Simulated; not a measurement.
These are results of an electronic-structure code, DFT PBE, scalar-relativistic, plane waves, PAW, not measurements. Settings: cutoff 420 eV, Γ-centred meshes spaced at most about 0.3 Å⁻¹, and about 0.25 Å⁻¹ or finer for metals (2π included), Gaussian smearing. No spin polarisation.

Each guess is relaxed in cell and atoms at zero pressure, on a coarse mesh first where it starts far from rest and then on a converged one. The steps can't lower the symmetry of the start, but it can rise. Energies are static (0 K, no zero-point motion).

Two unrelaxed guesses for Mg₃Cl₂O:

A.

```yaml
crystal:
  lattice:
    - [4.30825, 0.00000, 0.00000]
    - [-2.15413, 3.73106, 0.00000]
    - [0.00000, 0.00000, 9.38531]
  atoms:
    - { symbol: Mg, position: [0.66667, 0.33333, 0.50000] }
    - { symbol: Mg, position: [0.00000, 0.00000, 0.00000] }
    - { symbol: Mg, position: [0.00000, 0.00000, 0.50000] }
    - { symbol: Cl, position: [0.33333, 0.66667, 0.25167] }
    - { symbol: Cl, position: [0.33333, 0.66667, 0.74833] }
    - { symbol: O, position: [0.66667, 0.33333, 0.00000] }
```

B.

```yaml
crystal:
  lattice:
    - [6.07107, 0.00000, 0.00000]
    - [-3.03554, 5.25770, 0.00000]
    - [0.00000, 0.00000, 3.48556]
  atoms:
    - { symbol: Mg, position: [0.50000, 0.00000, 0.50000] }
    - { symbol: Mg, position: [0.50000, 0.50000, 0.50000] }
    - { symbol: Mg, position: [0.00000, 0.50000, 0.50000] }
    - { symbol: Cl, position: [0.33333, 0.66667, 0.00000] }
    - { symbol: Cl, position: [0.66667, 0.33333, 0.00000] }
    - { symbol: O, position: [0.00000, 0.00000, 0.00000] }
```

Problem. Do they relax into the same structure? If not, which is lower?

Solution. No. A ends lower, by 293 meV/atom. A: P-6m2 at 25.1 Å³/atom → P-6m2 at 22.9 Å³/atom; B: P6/mmm at 18.5 Å³/atom → P6/mmm at 21.7 Å³/atom. Counting Cl or O atoms around Mg (for each partner element, those within 1.25 times its shortest distance or 1.15 times the sum of covalent radii, where it is the nearest in units of that sum or under 1.3; the shortest distance is added where it exceeds 1.18 times the sum of covalent radii; a slash parts the counts of unlike sites), the end of A has Mg 3/6 from 3.0 Å and the end of B has Mg 4. End of A. Conventional cell: a = 4.119 Å, c = 9.368 Å. Mg on its first site has 3 Mg at 2.38 Å and 6 Cl at 3.03 Å; around Cl lie 6 Mg at 3.03 Å; around O lie 3 Mg at 2.38 Å; 2 more sites not described. End of B. Conventional cell: a = 6.032 Å, c = 4.134 Å. Mg is surrounded by 4 Cl at 2.70 Å, 4 Mg at 3.02 Å and 4 O at 3.66 Å; Cl has 6 Mg at 2.70 Å, 3 Cl at 3.48 Å and 3 O at 3.48 Å; around O lie 6 Cl at 3.48 Å and 12 Mg at 3.66 Å (long against the sum of covalent radii).

Ends held by symmetry can be saddle points. Weakly bound directions are ill-defined at this level, which has no dispersion term (P-6m2), and this can change margins and order among such cells. O stands nearly free of neighbours here, and without spin polarisation the energy of such atoms comes out too high.
